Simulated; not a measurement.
## Is this TbS structure a true minimum?

The cell was reached from a generator's guess, though it ends in a space group that the Crystallography Open Database lists for this formula.

These are results of DFT PBE, scalar-relativistic, plane waves, PAW, and for the lanthanide a 4f-in-core norm-conserving potential, not measurements. Settings: cutoff 690 eV, Γ-centred mesh 18×18×18 on the computed 2-atom cell, Gaussian smearing of 0.10 eV; no spin polarisation.

The cell below (2 atoms, space group Fm-3m (No. 225)) is relaxed within its symmetry.

```
Tb S
1.0
     0.00000    2.77275    2.77275
     2.77275    0.00000    2.77275
     2.77275    2.77275    0.00000
Tb S
1 1
Direct
  0.00000 0.00000 0.00000
  0.50000 0.50000 0.50000
```

For the test a repeat of it with 4 atoms (edges 3.92, 3.92, 6.79 Å) was strained at random (σ = 1.5 % a component), the atoms were moved at random (σ = 0.15 Å), and all was relaxed again on a coarse 6×6×6 mesh (in the run’s order of axes) with 0.20 eV smearing, with no symmetry imposed.

An odd number of valence electrons (the lanthanide is held trivalent, its 4f shell in the core) allows no gap without spin; another valence of the lanthanide, a larger cell or a magnetic state could open one.

Question: Is the structure stable against such a distortion?

Answer: It returns, within 1 meV/atom of the unmoved cell on that mesh and with the same symmetry when read at 0.1 Å (C2/m at 0.01 Å, so small strains and shifts remain). No instability shows in this cell; modes of other wave vectors, which need another repeat, aren't tested.

The lanthanide is trivalent by construction, without f bands, f moments or other valences.

Wall times, where recorded: PBE single point (4 atoms), 8.7 s; PBE cell relaxation (2 runs, 2 to 4 atoms), 43 s to 3.1 min each. They ran on one thread of Intel Xeon at 2.7 GHz. Launch command: `dft run input.yaml --threads 1 --pin off --max-ram 2560MiB --backend cpu --events-out ev --progress --plain --runs-dir out`. This isn't a like-for-like benchmark. The hosts were shared, so the times are rough. The program was a development build.
